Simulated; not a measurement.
**Property card for SnGeTe₃**

Computed with DFT PBE, scalar-relativistic, plane waves, PAW.

Settings: cutoff 420 eV, Γ-centred mesh 6×6×6 on the computed 5-atom cell, Gaussian smearing of 0.10 eV; no spin polarisation.

The structure is relaxed at this level of theory with its symmetry kept, and needn't be the ground state of this composition.

```cif
data_structure
_symmetry_space_group_name_H-M 'R-3m:H'
_symmetry_Int_Tables_number 166
_cell_length_a 6.7712
_cell_length_b 6.7712
_cell_length_c 13.1607
_cell_angle_alpha 90.000
_cell_angle_beta 90.000
_cell_angle_gamma 120.000
_cell_volume 522.56
loop_
_atom_site_label
_atom_site_type_symbol
_atom_site_symmetry_multiplicity
_atom_site_Wyckoff_symbol
_atom_site_fract_x
_atom_site_fract_y
_atom_site_fract_z
_atom_site_occupancy
Sn1 Sn 3 a 0.00000 0.00000 0.00000 1
Ge1 Ge 3 b 0.33333 0.66667 0.16667 1
Te1 Te 9 e 0.00000 0.50000 0.00000 1
```

| Quantity | Value |
| --- | --- |
| Space group | R-3m (No. 166) |
| Volume per atom | 34.84 Å³ |
| Formation energy from the elements' standard states (uncorrected) | +0.283 eV/atom |
| Kohn–Sham band gap | none (metal) |
| Density of states at the Fermi level | 3.1 states/eV per cell |
| Orbital (Löwdin) character within 0.5 eV of the Fermi level | Te 5p 44 %, Sn 5p 41 %, Ge 4p 10 % |
| Bader charge by site (e) | Sn (1 in the cell) 0.61, Ge (1 in the cell) 0.38, Te (3 in the cell) -0.33 |

Spin-orbit coupling is left out, which matters for the bands of heavy elements.

Another cell of SnGeTe3 relaxed alike, in P4mm, lies 233 meV/atom lower, so this cell isn't the stable form at this level.

The cell was found from a structure generator's guess, not taken from experiment. Löwdin shares on free-atom orbitals overweight diffuse shells.

Wall-clock times with 5 atoms in the input, where recorded: PBE single point, 2.4 min; PBE cell relaxation (2 runs), 2.5 to 8.4 min each. They ran on one thread of Intel Xeon at 2.5 GHz (Skylake/Cascade Lake). Launch command: `dft run input.yaml --threads 1 --pin off --max-ram 2560MiB --backend cpu --events-out ev --progress --plain --runs-dir out`. The times give a sense of scale, and aren't a controlled comparison. The hosts were shared, so the times are rough. The program was a development build.
